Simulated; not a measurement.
## Structure relaxation of Zr3Mo

The calculation used an electronic-structure code, DFT PBE, scalar-relativistic, plane waves, PAW. Cutoff 420 eV, Γ-centred k mesh, Gaussian smearing, no spin polarisation in the final step.

Zr3Mo was placed on the Cu3Au (L1_2) structure type (Pm-3m, No. 221), with Mo in place of Au, Zr in place of Cu, at a guessed volume.

```
Zr Mo
1.0
     3.95841    0.00000    0.00000
     0.00000    3.95841    0.00000
     0.00000    0.00000    3.95841
Zr Mo
3 1
Direct
  0.00000 0.50000 0.50000
  0.50000 0.00000 0.50000
  0.50000 0.50000 0.00000
  0.00000 0.00000 0.00000
```

Cell and atoms relax at zero pressure; the relaxation can't lower the symmetry of the start. After a coarse first stage the cell is made exact in the group found at 0.06 Å.

Energies over the elements count from the elements' standard structures at the same level, with no empirical corrections.

Problem. Which crystal results?

Solution. It keeps Pm-3m (No. 221). The result has the Cu3Au (L1_2) structure. Conventional cell: a = 4.377 Å. Zr has 4 Mo at 3.09 Å and 8 Zr at 3.09 Å; Mo has 12 Zr at 3.09 Å.

```
Zr Mo
1.0
     4.37694    0.00000    0.00000
     0.00000    4.37694    0.00000
     0.00000    0.00000    4.37694
Zr Mo
3 1
Direct
  0.00000 0.50000 0.50000
  0.50000 0.00000 0.50000
  0.50000 0.50000 0.00000
  0.00000 0.00000 0.00000
```

Problem. What are its volume, energy, density and gap?

Solution. The volume per atom is 20.96 Å³, the density is 7.32 g/cm³ and the energy over the elements is 0.22 eV/atom. The gap on the 10×10×10 mesh is 0 eV (a metal).

The final run used a 10×10×10 mesh on its 4-atom cell and 0.10 eV smearing. The k mesh leaves about 4 meV/atom of noise in metals. A later test with randomly moved atoms lowered the energy by 106 meV/atom on a coarse mesh, so it isn't stable against such moves and is likely a saddle point held by symmetry.

Cost: 5 runs of about 21 core-minutes in all, on Arm Neoverse V1 (shared hosts).